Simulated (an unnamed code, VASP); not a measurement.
## InGa7P8 (random alloy of the zinc-blende GaP-InP line, x = 0.125) in two plane-wave programs

One calculation is typed for both programs; each brings its own data sets. How far apart do they land? Of the first pair: The structure shown is the start of the unnamed-code relaxation below; VASP solves that cell, so the two are compared at the walk's first step.

Main program and level: unnamed code; plane waves, with VASP 6.6.1 beside it; PBEsol.

### 1. The structure

The cell holds 64 atoms: 28 Ga, 32 P and 4 In. Cell: a = 11.133 Å, b = 11.133 Å, c = 11.133 Å, α = 90.0°, β = 90.0°, γ = 90.0°. It derives from GaP (zinc-blende GaP-InP), repeated 2×2×2. Zinc-blende GaP-InP: 64 atoms, 4 of 32 Ga sites given to In at random, cell and internal coordinates interpolated linearly between the end members (Vegard's rule); (so at first; earlier steps may have moved the atoms), displaced by a Gaussian of 0.02 A. Lattice constants are starting values near those of PBE.

### 2. The unnamed code: relaxation, PBEsol

The unnamed code runs on its default PAW (the set named soft_2) files.

The two programs are compared at the cell with which this relaxation starts, whose forces are those of its first step.

File input.yaml:

```yaml
crystal:
  lattice:
    - [11.1325, 0.0, 0.0]
    - [0.0, 11.1325, 0.0]
    - [0.0, 0.0, 11.1325]
  atoms:
    - { symbol: Ga, position: [0.00292, 0.9989, 0.99905] }
    - { symbol: P, position: [0.12307, 0.12655, 0.12087] }
    - { symbol: Ga, position: [0.00313, 0.24863, 0.25057] }
    - { symbol: P, position: [0.12455, 0.37763, 0.3713] }
    - { symbol: Ga, position: [0.24942, 0.99931, 0.25204] }
    - { symbol: P, position: [0.37302, 0.12469, 0.37342] }
    - { symbol: Ga, position: [0.25008, 0.25105, 0.99802] }
    - { symbol: P, position: [0.37706, 0.37662, 0.1259] }
    - { symbol: Ga, position: [0.00162, 0.99877, 0.49978] }
    - { symbol: P, position: [0.12332, 0.12452, 0.62595] }
    - { symbol: Ga, position: [0.99876, 0.24929, 0.74877] }
    - { symbol: P, position: [0.12348, 0.37379, 0.87498] }
    - { symbol: Ga, position: [0.24799, 0.00042, 0.75298] }
    - { symbol: P, position: [0.37633, 0.12466, 0.87341] }
    - { symbol: Ga, position: [0.24866, 0.25304, 0.50009] }
    - { symbol: P, position: [0.37386, 0.37534, 0.62877] }
    - { symbol: Ga, position: [0.00022, 0.50111, 0.00054] }
    - { symbol: P, position: [0.12437, 0.62295, 0.12437] }
    - { symbol: Ga, position: [0.99962, 0.75105, 0.25151] }
    - { symbol: P, position: [0.12667, 0.87551, 0.37659] }
    - { symbol: In, position: [0.24864, 0.50225, 0.25092] }
    - { symbol: P, position: [0.37446, 0.62588, 0.37486] }
    - { symbol: Ga, position: [0.25203, 0.75273, 0.00393] }
    - { symbol: P, position: [0.37249, 0.87241, 0.12409] }
    - { symbol: Ga, position: [0.00029, 0.50157, 0.50057] }
    - { symbol: P, position: [0.12137, 0.62445, 0.62649] }
    - { symbol: Ga, position: [0.00041, 0.75137, 0.7496] }
    - { symbol: P, position: [0.12464, 0.87534, 0.87574] }
    - { symbol: In, position: [0.25036, 0.50021, 0.7488] }
    - { symbol: P, position: [0.37568, 0.62522, 0.87703] }
    - { symbol: Ga, position: [0.25215, 0.75033, 0.49933] }
    - { symbol: P, position: [0.37385, 0.87576, 0.62514] }
    - { symbol: Ga, position: [0.49938, 8.0e-05, 0.99889] }
    - { symbol: P, position: [0.62625, 0.1242, 0.1272] }
    - { symbol: Ga, position: [0.50072, 0.25107, 0.24803] }
    - { symbol: P, position: [0.6253, 0.37633, 0.37329] }
    - { symbol: Ga, position: [0.74952, 6.0e-05, 0.24753] }
    - { symbol: P, position: [0.87557, 0.12652, 0.37346] }
    - { symbol: Ga, position: [0.75063, 0.24764, 0.99993] }
    - { symbol: P, position: [0.8721, 0.37701, 0.12573] }
    - { symbol: Ga, position: [0.49996, 0.99861, 0.50229] }
    - { symbol: P, position: [0.62853, 0.12166, 0.62722] }
    - { symbol: In, position: [0.50292, 0.25061, 0.74785] }
    - { symbol: P, position: [0.62655, 0.37467, 0.87392] }
    - { symbol: Ga, position: [0.74779, 0.00099, 0.75142] }
    - { symbol: P, position: [0.87388, 0.12594, 0.87294] }
    - { symbol: In, position: [0.75144, 0.25008, 0.49966] }
    - { symbol: P, position: [0.87482, 0.37656, 0.62635] }
    - { symbol: Ga, position: [0.50095, 0.50025, 0.00014] }
    - { symbol: P, position: [0.62611, 0.62542, 0.12623] }
    - { symbol: Ga, position: [0.49944, 0.74563, 0.25187] }
    - { symbol: P, position: [0.62893, 0.87579, 0.37482] }
    - { symbol: Ga, position: [0.74975, 0.49979, 0.25003] }
    - { symbol: P, position: [0.87298, 0.62407, 0.37321] }
    - { symbol: Ga, position: [0.75045, 0.74947, 0.00089] }
    - { symbol: P, position: [0.87469, 0.87677, 0.12538] }
    - { symbol: Ga, position: [0.50394, 0.49659, 0.49884] }
    - { symbol: P, position: [0.62662, 0.62954, 0.62455] }
    - { symbol: Ga, position: [0.50008, 0.74959, 0.75239] }
    - { symbol: P, position: [0.62448, 0.87622, 0.87443] }
    - { symbol: Ga, position: [0.74771, 0.50056, 0.7509] }
    - { symbol: P, position: [0.87732, 0.6248, 0.87389] }
    - { symbol: Ga, position: [0.75101, 0.75043, 0.5005] }
    - { symbol: P, position: [0.87487, 0.87708, 0.62566] }
kpoints:
  mp_grid: { grid: [1, 1, 1] }
hamiltonian:
  xc: pbesol
scf:
  occupations: { method: fixed }
output:
  forces: true
relax:
  f_tol: 0.05
  max_steps: 150
  cell: {}
```

Started as:

```sh
$ dft run input.yaml --threads 4 --pin off --max-ram 8192MiB --backend cpu --events-out ev --progress --plain --runs-dir out
```

Numbers of over 12 decimals in the logs are rounded to 6 here.

What it wrote:

```text
Engine: dft, aarch64-unknown-linux-gnu
Pseudopotentials: kind: paw
Pseudopotential: Ga, paw, valence charge 13, recommended cutoff 420 eV (normal), Ga.paw
Pseudopotential: P, paw, valence charge 5, recommended cutoff 420 eV (normal), P.paw
Pseudopotential: In, paw, valence charge 13, recommended cutoff 420 eV (normal), In.paw
Functional definition: PBEsol
  exchange = pbesol_x
  correlation = pbesol_c
Crystal: 64 atoms, lattice volume = 1379.679 Å³
Basis set: ecut = 420 eV, 27081 PW (Γ), exchange–correlation on 150×150×150 points (8 copies of the dense FFT grid, shifted against one another)
Bands: 352, of which v1, the nominal top of the filled ones, is band 288 counted from 1 (287 counted from 0)
Symmetry: 1 space group operations
Space group: P1 (ITA 1), of the structure as read, at distance tolerance 1.1e-4 Å
k-points: 1
Non-local potential: Ga, projectors of the file, l = 0: 2, l = 1: 2, l = 2: 3, l = 3: 1
Non-local potential: P, projectors of the file, l = 0: 2, l = 1: 2, l = 2: 2
Non-local potential: In, projectors of the file, l = 0: 2, l = 1: 2, l = 2: 2, l = 3: 2
PAW form: soft (Blöchl's): semilocal exchange-correlation on the pseudo side does not see the compensation charge
PAW frozen core: Ga, regenerated for the run's functional, and the local potential with it (the file was generated under x = pbe(κ = 0.804, μ = 0.219515), c = pbe(β = 0.066725))
PAW frozen core: P, regenerated for the run's functional, and the local potential with it (the file was generated under x = pbe(κ = 0.804, μ = 0.219515), c = pbe(β = 0.066725))
PAW frozen core: In, regenerated for the run's functional, and the local potential with it (the file was generated under x = pbe(κ = 0.804, μ = 0.219515), c = pbe(β = 0.066725))
PAW one-centre angular grid: Ga, 590 points (default); XC on 64 Gauss nodes
PAW one-centre angular grid: P, 110 points (default); XC on 64 Gauss nodes
PAW one-centre angular grid: In, 590 points (default); XC on 64 Gauss nodes
Initial density: superposition of atomic densities (neutral atoms: chi_scale 0, normalization atom), corrected by the library's trained network
Initial wavefunctions: pseudopotential atomic-orbital guess
Functional: x = pbesol(κ = 0.804, μ = 0.123457), c = pbesol(β = 0.046)
SCF iter   1: F=—  HF=-150609.224134 eV  |F-HF|=—  |Δ(HF+E_count)|=         —  Δρ=2.44e-3  dr2=1.14e-1  ethr=1.77e-3  ⟨swp⟩=5.0  Hψ=1086  notcnv=0  defer=61
preconditioner: auto → Resta (q_TF=auto, 2.359 Å⁻¹)  ε∞=4.1  [insulator: Δε(μ)=1.179 eV  Ē_g=13.717 eV  n_scr=304 (ndim 8)  ℏωp=24.0 eV  f_vac=0.018  ε∞_Penn≈4.1]
SCF iter   2: F=—  HF=-150609.120271 eV  |F-HF|=—  |Δ(HF+E_count)|=   1.04e-1  Δρ=1.00e-3  dr2=2.23e-2  ethr=1.98e-5  ⟨swp⟩=3.0  Hψ=727  notcnv=0  defer=62
SCF iter   3: F=—  HF=-150609.116045 eV  |F-HF|=—  |Δ(HF+E_count)|=   4.23e-3  Δρ=2.70e-4  dr2=1.71e-3  ethr=3.87e-6  ⟨swp⟩=2.0  Hψ=443  notcnv=0  defer=62
SCF iter   4: F=—  HF=-150609.116685 eV  |F-HF|=—  |Δ(HF+E_count)|=   6.40e-4  Δρ=1.28e-4  dr2=2.76e-4  ethr=2.97e-7  ⟨swp⟩=2.0  Hψ=584  notcnv=0  defer=62
SCF iter   5: F=—  HF=-150609.116688 eV  |F-HF|=—  |Δ(HF+E_count)|=   3.63e-6  Δρ=5.21e-5  dr2=3.90e-5  ethr=4.80e-8  ⟨swp⟩=2.0  Hψ=584  notcnv=0  defer=62
SCF iter   6: F=—  HF=-150609.115915 eV  |F-HF|=—  |Δ(HF+E_count)|=   7.73e-4  Δρ=1.50e-5  dr2=3.30e-6  ethr=6.77e-9  ⟨swp⟩=2.0  Hψ=584  notcnv=0  defer=62
SCF iter   7: F=—  HF=-150609.115920 eV  |F-HF|=—  |Δ(HF+E_count)|=   5.19e-6  Δρ=4.68e-6  dr2=5.23e-7  ethr=5.74e-10  ⟨swp⟩=3.0  Hψ=596  notcnv=0  defer=62
SCF iter   8: F=-150609.115921 eV  HF=-150609.115921 eV  |F-HF|=1.53e-8  |Δ(HF+E_count)|=   3.05e-7  Δρ=1.54e-6  dr2=3.40e-8  ethr=1.74e-11  ⟨swp⟩=5.0  Hψ=1244  notcnv=0
SCF 1 converged in 8 iterations: F = -150609.115921 eV  dr2 = 3.40e-8
  greatest PAW one-centre occupation: 0.994 electrons in one spin orbital (limit 2), on the Ga atom at site 56 (counted from 0), in its partial waves of l = 2
relax step   1: F+E_penalty+E_count = -150609.11592055 eV  Δ(F+E_penalty+E_count) = +0.000e0 eV  max|allowed force component| = 2.467e0 eV/Å  Δτ_max = 0.0000 Å  P = -2.087 GPa  Ω = 1379.679 Å³  (8 SCF iters, dr2 threshold 1.00e-7 eV, accepted)
Crystal: 64 atoms, lattice volume = 1345.796 Å³
Basis set: ecut = 420 eV, 26233 PW (Γ), exchange–correlation on 150×150×150 points (8 copies of the dense FFT grid, shifted against one another)
Initial density: handed on by an earlier stage of this run
Initial wavefunctions: those handed on with the density
iter 1 solved again at ethr=8.88e-5 eV; its pass at ethr=3.10e-3 eV (dr2=5.12e-1 eV) is discarded
SCF iter   1: F=—  HF=-150611.414611 eV  |F-HF|=—  |Δ(HF+E_count)|=         —  Δρ=7.29e-3  dr2=5.29e-1  ethr=8.88e-5  ⟨swp⟩=2.0  Hψ=1370  notcnv=0  defer=61
[...]
atom  12  P     -0.00271872     0.00007184     0.00116982
  atom  13  Ga     0.00139247     0.00091375    -0.00004165
  atom  14  P     -0.00214837    -0.00429378     0.00319262
  atom  15  Ga    -0.00045748     0.00137325     0.00086061
  atom  16  P      0.00114682    -0.00155014    -0.00363118
  atom  17  Ga    -0.00123414    -0.00136124    -0.00280743
  atom  18  P      0.00109995     0.00086935     0.00335353
  atom  19  Ga    -0.00019058    -0.00158781    -0.00085697
  atom  20  P     -0.00048356     0.00138163    -0.00121702
  atom  21  In     0.00068362    -0.00154030     0.00016814
  atom  22  P     -0.00046305     0.00485558    -0.00034864
  atom  23  Ga     0.00101993    -0.00074234    -0.00233921
  atom  24  P     -0.00045117    -0.00098129    -0.00157812
  atom  25  Ga     0.00101544    -0.00214374     0.00251000
  atom  26  P     -0.00066288     0.00155586     0.00203215
  atom  27  Ga     0.00036372    -0.00340897     0.00024702
  atom  28  P     -0.00224214     0.00217855     0.00009765
  atom  29  In    -0.00066416    -0.00150189    -0.00086225
  atom  30  P      0.00150094     0.00435543     0.00163666
  atom  31  Ga     0.00048428    -0.00292914     0.00018317
  atom  32  P      0.00006653    -0.00100583    -0.00231364
  atom  33  Ga    -0.00024888     0.00163330    -0.00162115
  atom  34  P      0.00251358    -0.00368165     0.00235625
  atom  35  Ga    -0.00007208     0.00294358     0.00083120
[...]
atom  57  Ga    -0.00018704     0.00012438     0.00098594
  atom  58  P      0.00167045     0.00282682     0.00005280
  atom  59  Ga    -0.00003004    -0.00040884     0.00003341
  atom  60  P      0.00167810     0.00212005    -0.00043493
  atom  61  Ga     0.00072118    -0.00090796     0.00147582
  atom  62  P     -0.00078461     0.00310974     0.00106973
  atom  63  Ga    -0.00088127    -0.00102391     0.00118106
  atom  64  P      0.00081430     0.00003919    -0.00297665
  max |Σ_I F_I| component: 3.33e-7 eV/Å
--- Stress (GPa, compression-positive) ---
        0.003224       0.002607      -0.001509
        0.002607       0.001812       0.002314
       -0.001509       0.002314       0.001416
  P = ⅓ Tr σ = 0.0022 GPa (0.022 kbar)
--- Relaxed structure (4 steps of the walk, 4 accepted, 1 SCFs on fresh bases) ---
  F+E_penalty+E_count = -150611.40158037 eV   max|allowed force component| = 4.856e-3 eV/Å   (the final SCF, on the basis selected at the relaxed cell)
  cell:  # Å, volume = 1332.3910 Å³
    - [10.998446, 0.00158984, 0.00105745]
    - [0.00158984, 11.007652, -0.000139682]
    - [0.00105745, -0.000139682, 11.005396]
  atoms:
    - { symbol: Ga, position: [-0.000225953, 0.999998, 0.999846] }
    - { symbol: P, position: [0.124620, 0.123285, 0.126213] }
    - { symbol: Ga, position: [-0.000287512, 0.247542, 0.248478] }
    - { symbol: P, position: [0.116332, 0.368051, 0.381211] }
    - { symbol: Ga, position: [0.250173, 0.999955, 0.250173] }
    - { symbol: P, position: [0.375496, 0.123919, 0.373842] }
    - { symbol: Ga, position: [0.248075, 0.245369, 1.002363] }
    - { symbol: P, position: [0.381344, 0.368279, 0.116390] }
    - { symbol: Ga, position: [0.00227568, 0.997946, 0.499840] }
    - { symbol: P, position: [0.124808, 0.124150, 0.626157] }
    - { symbol: Ga, position: [1.000045, 0.248174, 0.752790] }
    - { symbol: P, position: [0.119161, 0.368164, 0.883672] }
    - { symbol: Ga, position: [0.247696, -0.00204952, 0.750376] }
    - { symbol: P, position: [0.367399, 0.116415, 0.882019] }
    - { symbol: Ga, position: [0.247907, 0.245918, 0.497632] }
    - { symbol: P, position: [0.375243, 0.375414, 0.609674] }
    - { symbol: Ga, position: [-0.00372555, 0.500328, 0.000576438] }
    - { symbol: P, position: [0.118198, 0.632227, 0.118104] }
    - { symbol: Ga, position: [0.998042, 0.752186, 0.249537] }
    - { symbol: P, position: [0.125830, 0.875178, 0.373603] }
    - { symbol: In, position: [0.250073, 0.499942, 0.250166] }
    - { symbol: P, position: [0.380860, 0.635017, 0.380611] }
    - { symbol: Ga, position: [0.250075, 0.754261, 0.000243697] }
    - { symbol: P, position: [0.375120, 0.875196, 0.127190] }
    - { symbol: Ga, position: [-0.0022682, 0.502462, 0.500159] }
    - { symbol: P, position: [0.118238, 0.634408, 0.617509] }
    - { symbol: Ga, position: [-0.00170941, 0.752519, 0.749586] }
    - { symbol: P, position: [0.123693, 0.875045, 0.874323] }
    - { symbol: In, position: [0.248141, 0.502119, 0.750173] }
    - { symbol: P, position: [0.382206, 0.632210, 0.882351] }
    - { symbol: Ga, position: [0.250106, 0.754954, 0.500022] }
    - { symbol: P, position: [0.374335, 0.875202, 0.626676] }
    - { symbol: Ga, position: [0.499983, -0.00202547, 1.002426] }
    - { symbol: P, position: [0.626264, 0.124106, 0.124686] }
    - { symbol: Ga, position: [0.500161, 0.248171, 0.247350] }
    - { symbol: P, position: [0.618813, 0.382325, 0.366464] }
    - { symbol: Ga, position: [0.750333, -0.00201737, 0.247768] }
    - { symbol: P, position: [0.881843, 0.116357, 0.367516] }
    - { symbol: Ga, position: [0.752341, 0.250360, 1.002223] }
    - { symbol: P, position: [0.875207, 0.375211, 0.127339] }
    - { symbol: Ga, position: [0.498238, 0.995735, 0.498112] }
    - { symbol: P, position: [0.626007, 0.109781, 0.624590] }
    - { symbol: In, position: [0.500056, 0.248725, 0.752163] }
    - { symbol: P, position: [0.633599, 0.382437, 0.881195] }
    - { symbol: Ga, position: [0.751899, -0.00417632, 0.752062] }
    - { symbol: P, position: [0.873873, 0.124040, 0.875308] }
    - { symbol: In, position: [0.752162, 0.250792, 0.498119] }
    - { symbol: P, position: [0.881440, 0.382411, 0.633718] }
    - { symbol: Ga, position: [0.504740, 0.502677, 0.00221263] }
    - { symbol: P, position: [0.626405, 0.628014, 0.126085] }
    - { symbol: Ga, position: [0.502423, 0.752858, 0.250276] }
    - { symbol: P, position: [0.626608, 0.875257, 0.374272] }
    - { symbol: Ga, position: [0.750013, 0.502553, 0.247999] }
    - { symbol: P, position: [0.874030, 0.625536, 0.373932] }
    - { symbol: Ga, position: [0.750409, 0.750746, 0.000161758] }
    - { symbol: P, position: [0.874431, 0.875282, 0.123679] }
    - { symbol: Ga, position: [0.502172, 0.504970, 0.497318] }
    - { symbol: P, position: [0.626222, 0.625590, 0.626181] }
    - { symbol: Ga, position: [0.502234, 0.752178, 0.750736] }
    - { symbol: P, position: [0.625880, 0.875150, 0.876652] }
    - { symbol: Ga, position: [0.752742, 0.505063, 0.752634] }
    - { symbol: P, position: [0.875898, 0.627998, 0.875618] }
    - { symbol: Ga, position: [0.750270, 0.750268, 0.500039] }
    - { symbol: P, position: [0.875238, 0.875225, 0.624509] }
```

Run time: 48 s. Hardware: 4 threads of Arm Neoverse V2, shared host; peak memory 1.6 GiB.

(Continued in part 2 of 2.)

[Lines on the potential files, build, host, timing and source positions are cut from VASP's logs without a mark.]

[Logs are printed without paths, hosts, clocks, repeated set-up lines and the standing remarks that a program may print on its own settings, such as how far it seeks lower states.]

[Hosts, paths, dates, database ids (printed as entryN), source tags and the programs' standing remarks are cut or masked in the printed files.]

[VASP runs that did not converge can be left out without a line of their own.]
